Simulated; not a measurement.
**ZnCl2: stable or not**

It was reached by relaxing an invented guess, and it needn't be the stable form of this composition.

Theory: DFT PBE+D3(BJ), scalar-relativistic, plane waves, PAW. Plane waves to 420 eV, a 6×6×1 mesh through Γ for the 6-atom cell and 0.02 eV Gaussian smearing; no spin polarisation.

This is a two-dimensional sheet: the third axis spans vacuum and isn't periodic.

```yaml
crystal:
  periodic: [true, true, false]
  lattice:
    - [3.65868, 0.00000, 0.00000]
    - [0.00000, 3.67415, 0.00000]
    - [0.00000, 0.00000, 40.41000]
  atoms:
    - { symbol: Zn, position: [0.00000, 0.00000, 0.21752] }
    - { symbol: Zn, position: [0.50000, 0.50000, 0.35164] }
    - { symbol: Cl, position: [0.00000, 0.50000, 0.25134] }
    - { symbol: Cl, position: [0.50000, 0.00000, 0.18335] }
    - { symbol: Cl, position: [0.50000, 0.00000, 0.31783] }
    - { symbol: Cl, position: [0.00000, 0.50000, 0.38582] }
```

Formation energies are uncorrected and refer to the elements' standard structures at the same level (Cl₂ as a molecule).

Question: These tests were run: energy against the elements; random kick, then relaxation without symmetry; phonons at Γ. What do they show?

Answer:

```tsv
test	result
energy against the elements	−1.201 eV/atom
random kick, then relaxation without symmetry	returns
phonons at Γ	lowest optical mode 20 cm⁻¹
```

It fails none of these tests. Whether a mixture of other phases lies lower isn't tested here. Phonons away from Γ weren't computed.

The kick test ran on a coarse mesh. The run for the phonons used a 6×6×1 k mesh.

Wall-clock times, where recorded: PBE+D3(BJ) single point (6 atoms), 38 s; PBE+D3(BJ) cell relaxation (2 runs, 6 atoms), 3 to 5.4 min each; PBE+D3(BJ) phonon run, 20 min. They ran on one thread of AMD EPYC (Zen 3). Launch command: `dft run input.yaml --threads 1 --pin off --max-ram 2560MiB --backend cpu --events-out ev --progress --plain --runs-dir out`. Each time covers all that its run computed. The hosts were shared with other jobs. The program was a development build.
